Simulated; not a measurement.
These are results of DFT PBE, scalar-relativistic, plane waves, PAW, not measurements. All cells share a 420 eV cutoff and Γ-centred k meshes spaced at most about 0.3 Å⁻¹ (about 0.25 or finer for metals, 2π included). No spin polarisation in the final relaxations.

These are static total energies at zero pressure. All come from trial cells, and lower structures may exist.

Task: Which of these relaxed structures of BiSbS3 is the lowest in energy?
A.

```
Sb Bi S
1.0
     5.16989    0.00000    0.00000
     0.00000    5.16989    0.00000
     0.00000    0.00000    5.16989
Sb Bi S
1 1 3
Direct
  0.00000 0.00000 0.00000
  0.50000 0.50000 0.50000
  0.50000 0.50000 0.00000
  0.00000 0.50000 0.50000
  0.50000 0.00000 0.50000
```

B.

```
Sb Bi S
1.0
     3.65942    2.11277    3.77379
    -3.65942    2.11277    3.77379
     0.00000   -4.22553    3.77379
Sb Bi S
1 1 3
Direct
  0.84610 0.84610 0.84610
  0.51615 0.51615 0.51615
  0.03702 0.55937 0.55937
  0.55937 0.55937 0.03702
  0.55937 0.03702 0.55937
```

C.

```
Sb Bi S
1.0
     5.01653    0.00000    0.00000
     0.00000    5.01653    0.00000
     0.00000    0.00000    5.01653
Sb Bi S
1 1 3
Direct
  0.00000 0.00000 0.00000
  0.50000 0.50000 0.50000
  0.50000 0.00000 0.00000
  0.00000 0.00000 0.50000
  0.00000 0.50000 0.00000
```

D.

```
Sb Bi S
1.0
     3.53135    2.03883    3.89281
    -3.53135    2.03883    3.89281
     0.00000   -4.07765    3.89281
Sb Bi S
1 1 3
Direct
  0.15795 0.15795 0.15795
  0.48921 0.48921 0.48921
  0.96000 0.52762 0.34713
  0.34713 0.96000 0.52762
  0.52762 0.34713 0.96000
```

Result: D. It has space group R3 (No. 146); the next, B, with space group R3m (No. 160), lies 16 meV/atom higher. Counting S atoms around Bi and Sb (those within 1.25 times the shortest such distance or 1.15 times the sum of covalent radii, 1.27 where that leaves under three; a plus sign parts nearer from farther groups), the lowest and the next both have Bi 3+3, Sb 3.

These runs have no spin–orbit coupling, which can matter for Bi and Sb. Cells relaxed within their symmetry can be saddle points. The R3 cell of BiSbS3 came from shaking the R3m one. Some structure types and database cells were kept out of the candidates from the start, so a known form may be missing.

Time and hardware: 4 of the runs behind this (PBE cell relaxation; inputs of 5 atoms) needed 46 s to 4.1 min of wall time each, on one thread of AMD EPYC (Zen 3). Launch command: `dft run input.yaml --threads 1 --pin off --max-ram 2560MiB --backend cpu --events-out ev --progress --plain --runs-dir out`. The hosts were shared with other jobs. The program was a development build.
